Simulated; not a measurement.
## Relaxing Mg₃Mo

Computed with DFT PBE, scalar-relativistic, plane waves, PAW. Cutoff 420 eV, Γ-centred k mesh, Gaussian smearing, no spin polarisation in the final step.

The start puts Mg₃Mo on the A15 structure type (Pm-3n, No. 223), with Mo in place of Si, Mg in place of Cr, at a guessed volume.

```
CELL_PARAMETERS angstrom
5.27178 0.00000 0.00000
0.00000 5.27178 0.00000
0.00000 0.00000 5.27178
ATOMIC_POSITIONS crystal
Mg 0.00000 0.50000 0.25000
Mg 0.00000 0.50000 0.75000
Mg 0.25000 0.00000 0.50000
Mg 0.75000 0.00000 0.50000
Mg 0.50000 0.75000 0.00000
Mg 0.50000 0.25000 0.00000
Mo 0.00000 0.00000 0.00000
Mo 0.50000 0.50000 0.50000
```

Cell and atoms relax at zero pressure; the relaxation can't lower the symmetry of the start.

Energies over the elements count from the elements' standard structures at the same level, with no empirical corrections.

Task: What does it relax into?

Result: It keeps Pm-3n (No. 223). The result has the A15 structure. Conventional cell: a = 5.353 Å. Mg is coordinated by 2 Mg at 2.68 Å, 4 Mo at 2.99 Å and 8 Mg at 3.28 Å; Mo has 12 Mg at 2.99 Å.

```xyz
8
Lattice="5.3530 0.0000 0.0000 0.0000 5.3530 0.0000 0.0000 0.0000 5.3530" Properties=species:S:1:pos:R:3 pbc="T T T"
Mg    0.0000    2.6765    1.3383
Mg    0.0000    2.6765    4.0148
Mg    1.3383    0.0000    2.6765
Mg    4.0148    0.0000    2.6765
Mg    2.6765    4.0148    0.0000
Mg    2.6765    1.3383    0.0000
Mo    0.0000    0.0000    0.0000
Mo    2.6765    2.6765    2.6765
```

Task: What are its volume, energy, density and gap?

Result: The volume per atom is 19.17 Å³. The density is 3.66 g/cm³ and the energy over the elements is 0.54 eV/atom. The gap on the 8×8×8 mesh is 0 eV (a metal).

The final run used a 8×8×8 mesh on its 8-atom cell and 0.10 eV smearing. The k mesh leaves about 4 meV/atom of noise in metals. A structure relaxed within its symmetry needn't be a true minimum.

Cost: 2 runs of about 1.2 core-minutes in all, on Intel Xeon Platinum 8488C (Sapphire Rapids) (shared hosts).